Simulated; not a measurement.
Computed with an electronic-structure code, DFT PBE, scalar-relativistic, plane waves, PAW. All cells share a 420 eV cutoff and Γ-centred k meshes spaced at most about 0.3 Å⁻¹ (about 0.25 or finer for metals, 2π included). No spin polarisation.

Temperature and zero-point effects are left out.

Two forms of LiHf2O2 were relaxed alike.

A.

```
Li Hf O
1.0
     6.25553    0.00000    0.00000
     0.00000    6.25553    0.00000
     0.00000    0.00000    4.00122
Li Hf O
2 4 4
Cartesian
  0.0000 0.0000 0.0000
  3.1278 3.1278 0.0000
  2.0086 5.1364 2.0006
  5.1364 4.2469 2.0006
  1.1192 2.0086 2.0006
  4.2469 1.1192 2.0006
  1.8154 4.9431 0.0000
  4.9431 4.4401 0.0000
  1.3124 1.8154 0.0000
  4.4401 1.3124 0.0000
```

B.

```
Li Hf O
1.0
     3.43524    0.00000    0.00000
    -1.71762    2.97501    0.00000
     0.00000    0.00000    8.09167
Li Hf O
1 2 2
Cartesian
  0.0000 0.0000 4.0458
  1.7176 0.9917 1.5242
  0.0000 1.9833 6.5675
  1.7176 0.9917 7.2949
  0.0000 1.9833 0.7967
```

Task: Which form is favoured at zero pressure, and by what margin per atom?

Result: A is lower, by 74 meV/atom. A has space group P4/mbm (No. 127), 15.7 Å³/atom and no gap on its mesh; B has space group P-3m1 (No. 164), 16.5 Å³/atom and no gap. Counting O atoms around Hf and Li (those within 1.25 times the shortest such distance or 1.15 times the sum of covalent radii; a plus sign parts nearer from farther groups; the shortest distance is added where it is long for a bond), A has Li 4, Hf 2 and B has Li 6 from 3.8 Å, Hf 3+1. The denser one is the lower, and pressure would at first widen the difference. In A, Li has 4 O at 2.24 Å and 8 Hf at 3.05 Å; Hf is surrounded by 2 O at 2.02 Å, 4 Li at 3.05 Å and 5 Hf at 3.17–3.25 Å; O is surrounded by 2 Hf at 2.02 Å and 2 Li at 2.24 Å. In B, Li is surrounded by 6 Hf at 3.21 Å and 6 Li at 3.44 Å; Hf has 3 O at 2.11 Å, 1 O at 2.32 Å and 3 Li at 3.21 Å; around O lie 3 Hf at 2.11 Å, 1 Hf at 2.32 Å and 3 O at 2.54 Å. Both come from invented guesses. The lowest form computed isn't among them: it has space group I4/mmm (No. 139), 14.9 Å³/atom and lies 44 meV/atom below the best shown.

Spin–orbit coupling, which can matter for Hf, is left out. In P-3m1 an odd number of electrons in the primitive cell allows no gap without spin; a larger cell or a magnetic state could open one. A magnetic state wasn't ruled out in cells without spin, among them P-3m1. Cells relaxed within their symmetry can be saddle points. Some structure types and database cells were kept out of the candidates from the start, so a known form may be missing.
